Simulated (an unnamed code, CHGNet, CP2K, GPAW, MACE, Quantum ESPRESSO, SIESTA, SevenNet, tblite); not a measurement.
# CP2K on generalised stacking fault on (111) (shuffle set) of a GaAs-GaSb solid solution (48 atoms): settings against a plane-wave reference, part 2 of 3

How do the settings of CP2K change the result for generalised stacking fault on (111) (shuffle set) of a GaAs-GaSb solid solution (48 atoms)? A plane-wave run serves as the yardstick.

Program: CP2K 2026.2; the method stands at each step. Banners, paths, timers and routine set-up lines are dropped from the logs unmarked, and long logs keep their key lines alone; longer cuts are marked.

So far, pressure (GPa): step 2 (PBE, DZVP-MOLOPT-SR, 800/60 Ry, diagonalisation) 5.71.

## 4. PBE, TZV2P-MOLOPT (SR for Ga, Sb, As), 800/60 Ry, diagonalisation

Method: Kohn-Sham DFT, PBE, GTH-PBE pseudopotentials, Gaussian and plane waves, TZV2P-MOLOPT-GTH, diagonalisation.

The input, input.inp:

```
&GLOBAL
  PROJECT cell
  RUN_TYPE ENERGY_FORCE
  PRINT_LEVEL LOW
&END GLOBAL
&FORCE_EVAL
  METHOD QS
  STRESS_TENSOR ANALYTICAL
  &DFT
    BASIS_SET_FILE_NAME BASIS_MOLOPT
    BASIS_SET_FILE_NAME BASIS_MOLOPT_UCL
    POTENTIAL_FILE_NAME GTH_POTENTIALS
    &MGRID
      CUTOFF 800
      REL_CUTOFF 60
      NGRIDS 5
    &END MGRID
    &QS
      EPS_DEFAULT 1.0E-12
    &END QS
    &SCF
      SCF_GUESS ATOMIC
      EPS_SCF 1.0E-06
      MAX_SCF 200
      ADDED_MOS 33
      &DIAGONALIZATION
        ALGORITHM STANDARD
      &END DIAGONALIZATION
      &SMEAR ON
        METHOD FERMI_DIRAC
        ELECTRONIC_TEMPERATURE [K] 580
      &END SMEAR
      &MIXING
        METHOD BROYDEN_MIXING
        ALPHA 0.15
        NBROYDEN 8
      &END MIXING
      &PRINT
        &RESTART OFF
        &END RESTART
      &END PRINT
    &END SCF
    &XC
      &XC_FUNCTIONAL PBE
      &END XC_FUNCTIONAL
    &END XC
    &PRINT
      &MULLIKEN ON
      &END MULLIKEN
      &HIRSHFELD ON
        SHAPE_FUNCTION DENSITY
      &END HIRSHFELD
      &MO ON
        EIGENVALUES T
        OCCUPATION_NUMBERS T
        MO_INDEX_RANGE 205 228
        &EACH
          QS_SCF 0
        &END EACH
        ADD_LAST NUMERIC
      &END MO
    &END PRINT
  &END DFT
  &SUBSYS
    &CELL
      A 8.26650 0.00000 0.00000
      B 0.00000 7.15900 0.00000
      C 3.09994 0.00000 20.24871
    &END CELL
    &COORD
      SCALED
[... 48 atom lines left out: the same atoms as in the first run ...]
    &END COORD
    &KIND Ga
      BASIS_SET TZV2P-MOLOPT-SR-GTH-q13
      POTENTIAL GTH-PBE-q13
    &END KIND
    &KIND Sb
      BASIS_SET TZV2P-MOLOPT-SR-GTH-q5
      POTENTIAL GTH-PBE-q5
    &END KIND
    &KIND As
      BASIS_SET TZV2P-MOLOPT-SR-GTH-q5
      POTENTIAL GTH-PBE-q5
    &END KIND
  &END SUBSYS
  &PRINT
    &FORCES ON
    &END FORCES
    &STRESS_TENSOR ON
    &END STRESS_TENSOR
  &END PRINT
&END FORCE_EVAL
```

Started as:

```console
$ OMP_NUM_THREADS=1 mpirun -np 4 cp2k.psmp -i input.inp > output.txt
```

Numbers of over 12 decimals in the logs are rounded to 6 here.

The log of the run:

```text
CP2K| version string:                                       CP2K version 2026.2
 CP2K| Input file name                                                 input.inp
 GLOBAL| Basis set file name                                        BASIS_MOLOPT
 GLOBAL| Potential file name                                      GTH_POTENTIALS
[... lines left out ...]
 Number of electrons:                                                        432
[... lines left out ...]
  Step     Update method    Convergence         Total energy    Change
[... lines left out ...]
  *** SCF run converged in    17 steps ***
[... lines left out ...]
  Fermi energy:                                                 0.161365
  Total energy:                                             -1933.636774
  Total energy (extrapolated to T->0):                      -1933.633980
[... lines left out ...]
 MO| E(Fermi):            0.161365 a.u.          4.390974 eV
[... lines left out ...]
 ENERGY| Total FORCE_EVAL ( QS ) energy [hartree]          -1933.636771
[... lines left out ...]
 FORCES|      1  7.83427044E-03  8.32341955E-03  2.33774959E-02   2.60223446E-02
 FORCES|      2  1.16246544E-02  3.11913114E-03 -2.58596292E-02   2.85233587E-02
 FORCES|      3 -1.44202628E-02  1.32820230E-02  2.30487993E-02   3.02589369E-02
[...]
FORCES|     47 -3.24398816E-03 -4.66811351E-03 -1.87397506E-02   1.95829772E-02
 FORCES|     48 -5.64480658E-03  1.64728924E-02 -6.47247829E-03   1.85772173E-02
 FORCES| Sum    -2.52828767E-03  8.19818994E-04  3.71681102E-03
 FORCES| Total atomic force                                       4.56935727E-03
 STRESS| Analytical stress tensor [bar]
 STRESS|                        x                   y                   z
 STRESS|      x        1.18860177307E+05  -1.77385254566E+03   1.32649522783E+04
 STRESS|      y       -1.77385254566E+03   1.93274481199E+04  -4.01125695579E+03
 STRESS|      z        1.32649522783E+04  -4.01125695579E+03   3.01650459601E+04
 STRESS| 1/3 Trace                                             5.61175571291E+04
```

Numbers from this run, and their distance from the reference:

* r.m.s. force component: 0.6821 eV/Å
* r.m.s. difference of force components: 27.72 meV/Å
* longest difference of force vectors: 97.67 meV/Å
* force difference over r.m.s. force: 4.153 %
* slope of forces against the reference's: 1.021
* correlation of force components: 0.9994
* pressure: 5.612 GPa
* pressure difference: 0.6855 GPa

Against the first run (4.4 %), the force difference from the reference is 4.2 %, with 1512 basis functions against 912.

The difference per atom is largest on Ga (0.062 eV/Å on average, against 0.017 on Sb).

## 5. LDA, DZVP-MOLOPT-SR, 800/60 Ry, diagonalisation

Method: Kohn-Sham DFT, LDA, GTH-PADE pseudopotentials, Gaussian and plane waves, DZVP-MOLOPT-SR-GTH, diagonalisation.

Edit input.inp of step 4 so:

```diff
@@ -10,3 +10,2 @@
     BASIS_SET_FILE_NAME BASIS_MOLOPT
-    BASIS_SET_FILE_NAME BASIS_MOLOPT_UCL
     POTENTIAL_FILE_NAME GTH_POTENTIALS
@@ -43,3 +42,3 @@
     &XC
-      &XC_FUNCTIONAL PBE
+      &XC_FUNCTIONAL PADE
       &END XC_FUNCTIONAL
@@ -74,12 +73,12 @@
     &KIND Ga
-      BASIS_SET TZV2P-MOLOPT-SR-GTH-q13
-      POTENTIAL GTH-PBE-q13
+      BASIS_SET DZVP-MOLOPT-SR-GTH-q13
+      POTENTIAL GTH-PADE-q13
     &END KIND
     &KIND Sb
-      BASIS_SET TZV2P-MOLOPT-SR-GTH-q5
-      POTENTIAL GTH-PBE-q5
+      BASIS_SET DZVP-MOLOPT-SR-GTH-q5
+      POTENTIAL GTH-PADE-q5
     &END KIND
     &KIND As
-      BASIS_SET TZV2P-MOLOPT-SR-GTH-q5
-      POTENTIAL GTH-PBE-q5
+      BASIS_SET DZVP-MOLOPT-SR-GTH-q5
+      POTENTIAL GTH-PADE-q5
     &END KIND
```

Started as:

```console
$ OMP_NUM_THREADS=2 cp2k.psmp -i input.inp > output.txt
```

The log of the run:

```text
CP2K| version string:                                       CP2K version 2026.2
 CP2K| Input file name                                                 input.inp
 GLOBAL| Basis set file name                                        BASIS_MOLOPT
 GLOBAL| Potential file name                                      GTH_POTENTIALS
 GLOBAL| Run type                                                   ENERGY_FORCE
 GLOBAL| Total number of message passing processes                             1
 GLOBAL| Number of threads for this process                                    2
 TOTAL NUMBERS AND MAXIMUM NUMBERS
  Total number of            - Atomic kinds:                                   3
                             - Atoms:                                         48
[... lines left out ...]
                        Smear method:                                FERMI_DIRAC
[... lines left out ...]
 Number of electrons:                                                        432
[... lines left out ...]
  Step     Update method    Convergence         Total energy    Change
[... lines left out ...]
  *** SCF run converged in    17 steps ***
[... lines left out ...]
  Fermi energy:                                                 0.147222
  Total energy:                                             -1933.929710
  Total energy (extrapolated to T->0):                      -1933.926839
[... lines left out ...]
 MO| E(Fermi):            0.147222 a.u.          4.006120 eV
[... lines left out ...]
 !-----------------------------------------------------------------------------!
 !-----------------------------------------------------------------------------!
                           Hirshfeld Charges
  #Atom  Element  Kind  Ref Charge     Population                    Net charge
      1       Ga     1      13.000         12.911                         0.089
      2       Sb     2       5.000          5.027                        -0.027
      3       Ga     1      13.000         12.920                         0.080
[...]
47       Ga     1      13.000         12.907                         0.093
     48       Sb     2       5.000          5.025                        -0.025
  Total Charge                                                           -0.000
 !-----------------------------------------------------------------------------!
 ENERGY| Total FORCE_EVAL ( QS ) energy [hartree]          -1933.929722
 FORCES| Atomic forces [hartree/bohr]
 FORCES|   Atom     x               y               z               |f|
 FORCES|      1  5.28652157E-03  7.25542590E-03  2.10412284E-02   2.28762280E-02
 FORCES|      2  1.21269075E-02  4.10006876E-03 -2.29691024E-02   2.62954770E-02
 FORCES|      3 -1.30262330E-02  1.22149117E-02  1.95722712E-02   2.64945393E-02
[...]
FORCES|     47 -2.04869733E-03 -5.23289576E-03 -1.85585873E-02   1.93907587E-02
 FORCES|     48 -6.28092795E-03  1.56323686E-02 -4.33843787E-03   1.73966389E-02
 FORCES| Sum     1.08168718E-04 -5.27777905E-05 -1.28228523E-04
 FORCES| Total atomic force                                       1.75865064E-04
 STRESS| Analytical stress tensor [bar]
 STRESS|                        x                   y                   z
 STRESS|      x        7.60924694508E+04  -1.52866858380E+03   1.26441916490E+04
 STRESS|      y       -1.52866858380E+03  -2.53489280134E+04  -3.40042752334E+03
 STRESS|      z        1.26441916490E+04  -3.40042752334E+03  -1.46253913441E+04
 STRESS| 1/3 Trace                                             1.20393833644E+04
```

Compared with the plane-wave run:

```
r.m.s. force component                  : 0.6282 eV/Å
r.m.s. difference of force components   : 52.82 meV/Å
longest difference of force vectors     : 164.9 meV/Å
force difference over r.m.s. force      : 7.912 %
slope of forces against the reference's : 0.9397
correlation of force components         : 0.9985
pressure                                : 1.204 GPa
pressure difference                     : -3.722 GPa
```

Against the first run (4.4 %), the force difference from the reference is 7.9 %; the model has changed, so this is no error of the program alone.

## 6. PBE, DZVP-MOLOPT-SR, 560/60 Ry, diagonalisation

Method: Kohn-Sham DFT, PBE, GTH-PBE pseudopotentials, Gaussian and plane waves, DZVP-MOLOPT-SR-GTH, diagonalisation.

Edit input.inp of step 5 so:

```diff
@@ -12,5 +12,4 @@
     &MGRID
-      CUTOFF 800
+      CUTOFF 560
       REL_CUTOFF 60
-      NGRIDS 5
     &END MGRID
@@ -42,3 +41,3 @@
     &XC
-      &XC_FUNCTIONAL PADE
+      &XC_FUNCTIONAL PBE
       &END XC_FUNCTIONAL
@@ -69,3 +68,2 @@
     &COORD
-      SCALED
 [... 48 atom lines left out: the same atoms as in the first run ...]
@@ -74,3 +72,3 @@
       BASIS_SET DZVP-MOLOPT-SR-GTH-q13
-      POTENTIAL GTH-PADE-q13
+      POTENTIAL GTH-PBE-q13
     &END KIND
@@ -78,3 +76,3 @@
       BASIS_SET DZVP-MOLOPT-SR-GTH-q5
-      POTENTIAL GTH-PADE-q5
+      POTENTIAL GTH-PBE-q5
     &END KIND
@@ -82,3 +80,3 @@
       BASIS_SET DZVP-MOLOPT-SR-GTH-q5
-      POTENTIAL GTH-PADE-q5
+      POTENTIAL GTH-PBE-q5
     &END KIND
```

The log of the run:

```text
CP2K| version string:                                       CP2K version 2026.2
 CP2K| Input file name                                                 input.inp
 GLOBAL| Basis set file name                                        BASIS_MOLOPT
 GLOBAL| Potential file name                                      GTH_POTENTIALS
 GLOBAL| Run type                                                   ENERGY_FORCE
 GLOBAL| Total number of message passing processes                             1
 GLOBAL| Number of threads for this process                                    2
 TOTAL NUMBERS AND MAXIMUM NUMBERS
  Total number of            - Atomic kinds:                                   3
                             - Atoms:                                         48
[... lines left out ...]
                        Smear method:                                FERMI_DIRAC
[... lines left out ...]
 Number of electrons:                                                        432
[... lines left out ...]
  Step     Update method    Convergence         Total energy    Change
[... lines left out ...]
  *** SCF run converged in    17 steps ***
[... lines left out ...]
  Fermi energy:                                                 0.162156
  Total energy:                                             -1933.592469
  Total energy (extrapolated to T->0):                      -1933.589708
[... lines left out ...]
 MO| E(Fermi):            0.162156 a.u.          4.412483 eV
[... lines left out ...]
 !-----------------------------------------------------------------------------!
 !-----------------------------------------------------------------------------!
                           Hirshfeld Charges
  #Atom  Element  Kind  Ref Charge     Population                    Net charge
      1       Ga     1      13.000         12.884                         0.116
      2       Sb     2       5.000          5.052                        -0.052
      3       Ga     1      13.000         12.895                         0.105
[...]
47       Ga     1      13.000         12.875                         0.125
     48       Sb     2       5.000          5.045                        -0.045
  Total Charge                                                           -0.000
 !-----------------------------------------------------------------------------!
 ENERGY| Total FORCE_EVAL ( QS ) energy [hartree]          -1933.592469
 FORCES| Atomic forces [hartree/bohr]
 FORCES|   Atom     x               y               z               |f|
 FORCES|      1  6.31489153E-03  6.75798959E-03  2.49782396E-02   2.66357041E-02
 FORCES|      2  1.18806632E-02  3.04505330E-03 -2.61956447E-02   2.89246315E-02
 FORCES|      3 -1.86112155E-02  1.61643733E-02  2.18483978E-02   3.29395931E-02
[...]
FORCES|     47 -4.12066287E-04 -7.25712771E-03 -2.15069152E-02   2.27020506E-02
 FORCES|     48 -5.60439556E-03  1.66228244E-02 -6.65385920E-03   1.87616999E-02
 FORCES| Sum    -5.72189012E-03  3.79511805E-03  1.86697564E-03
 FORCES| Total atomic force                                       7.11537389E-03
 STRESS| Analytical stress tensor [bar]
 STRESS|                        x                   y                   z
 STRESS|      x        1.20053529602E+05  -1.78341229452E+03   1.35738585313E+04
 STRESS|      y       -1.78341229452E+03   2.03550480808E+04  -3.99852074567E+03
 STRESS|      z        1.35738585313E+04  -3.99852074567E+03   3.17620354082E+04
 STRESS| 1/3 Trace                                             5.73902043638E+04
```

Numbers from this run, and their distance from the reference:

```
r.m.s. force component                          : 0.6854 eV/Å
r.m.s. difference of force components           : 70.54 meV/Å
longest difference of force vectors             : 240.2 meV/Å
force difference over r.m.s. force              : 10.57 %
slope of forces against the reference's         : 1.022
correlation of force components                 : 0.9949
pressure                                        : 5.739 GPa
pressure difference                             : 0.8127 GPa
energy less the same-level run's                : -0.4872 meV/atom
r.m.s. force difference from the same-level run : 75.64 meV/Å
```

Against the first run (4.4 %), the force difference from the reference is 11 %: the grid matters here.

The difference per atom is largest on Ga (0.17 eV/Å on average, against 0.027 on Sb).

## 7. PBE+D4, DZVP-MOLOPT-SR, 800/60 Ry, diagonalisation

Method: Kohn-Sham DFT, PBE+D4, GTH-PBE pseudopotentials, Gaussian and plane waves, DZVP-MOLOPT-SR-GTH, diagonalisation.

Edit input.inp of step 6 so:

```diff
@@ -12,4 +12,5 @@
     &MGRID
-      CUTOFF 560
+      CUTOFF 800
       REL_CUTOFF 60
+      NGRIDS 5
     &END MGRID
@@ -43,2 +44,9 @@
       &END XC_FUNCTIONAL
+      &VDW_POTENTIAL
+        POTENTIAL_TYPE PAIR_POTENTIAL
+        &PAIR_POTENTIAL
+          TYPE DFTD4
+          REFERENCE_FUNCTIONAL PBE
+        &END PAIR_POTENTIAL
+      &END VDW_POTENTIAL
     &END XC
```

The log of the run:

```text
CP2K| version string:                                       CP2K version 2026.2
 CP2K| Input file name                                                 input.inp
 GLOBAL| Basis set file name                                        BASIS_MOLOPT
 GLOBAL| Potential file name                                      GTH_POTENTIALS
 GLOBAL| Run type                                                   ENERGY_FORCE
 GLOBAL| Total number of message passing processes                             1
 GLOBAL| Number of threads for this process                                    2
 TOTAL NUMBERS AND MAXIMUM NUMBERS
  Total number of            - Atomic kinds:                                   3
                             - Atoms:                                         48
[... lines left out ...]
                        Smear method:                                FERMI_DIRAC
[... lines left out ...]
 Number of electrons:                                                        432
[... lines left out ...]
  Step     Update method    Convergence         Total energy    Change
[... lines left out ...]
  *** SCF run converged in    17 steps ***
[... lines left out ...]
  Fermi energy:                                                 0.162148
  Total energy:                                             -1934.334409
  Total energy (extrapolated to T->0):                      -1934.331649
[... lines left out ...]
 MO| E(Fermi):            0.162148 a.u.          4.412270 eV
[... lines left out ...]
 !-----------------------------------------------------------------------------!
 !-----------------------------------------------------------------------------!
                           Hirshfeld Charges
  #Atom  Element  Kind  Ref Charge     Population                    Net charge
      1       Ga     1      13.000         12.884                         0.116
      2       Sb     2       5.000          5.052                        -0.052
      3       Ga     1      13.000         12.895                         0.105
[...]
47       Ga     1      13.000         12.875                         0.125
     48       Sb     2       5.000          5.045                        -0.045
  Total Charge                                                           -0.000
 !-----------------------------------------------------------------------------!
 ENERGY| Total FORCE_EVAL ( QS ) energy [hartree]          -1934.334409
 FORCES| Atomic forces [hartree/bohr]
 FORCES|   Atom     x               y               z               |f|
 FORCES|      1  7.51335294E-03  8.43192031E-03  2.32849186E-02   2.58792424E-02
 FORCES|      2  1.19010052E-02  2.99171574E-03 -2.61786261E-02   2.89120175E-02
 FORCES|      3 -1.42678368E-02  1.33102736E-02  2.31021927E-02   3.02398058E-02
[...]
FORCES|     47 -3.27062180E-03 -4.71792805E-03 -1.85317298E-02   1.94005366E-02
 FORCES|     48 -5.72752179E-03  1.66683841E-02 -6.75134824E-03   1.88737977E-02
 FORCES| Sum    -2.54520365E-03  8.37658002E-04  3.73765199E-03
 FORCES| Total atomic force                                       4.59888845E-03
 STRESS| Analytical stress tensor [bar]
 STRESS|                        x                   y                   z
 STRESS|      x        9.23723379898E+04  -1.87629893695E+03   1.35238861791E+04
 STRESS|      y       -1.87629893695E+03  -7.45764729360E+03  -4.04939968382E+03
 STRESS|      z        1.35238861791E+04  -4.04939968382E+03   3.54737311504E+03
 STRESS| 1/3 Trace                                             2.94873546038E+04
```

Against the reference:

```yaml
r_m_s_force_component: 0.6825 eV/Å
r_m_s_difference_of_force_components: 28.79 meV/Å
longest_difference_of_force_vectors: 99.7 meV/Å
force_difference_over_r_m_s_force: 4.313 %
slope_of_forces_against_the_reference_s: 1.022
correlation_of_force_components: 0.9993
pressure: 2.949 GPa
pressure_difference: -1.978 GPa
```

Against the first run (4.4 %), the force difference from the reference is 4.3 %; the model has changed, so this is no error of the program alone.

[end of part 2 of 3]

[Also dropped from logs without a mark: logging warnings of Python, and SIESTA's first energy breakdown and zero terms.]

[Logs are printed without paths, hosts, clocks, repeated set-up lines and the standing remarks that a program may print on its own settings, such as how far it seeks lower states.]

[Hosts, paths, dates, database ids (printed as entryN), source tags and the programs' standing remarks are cut or masked in the printed files.]

[This study's Quantum ESPRESSO runs used version 7.5.]
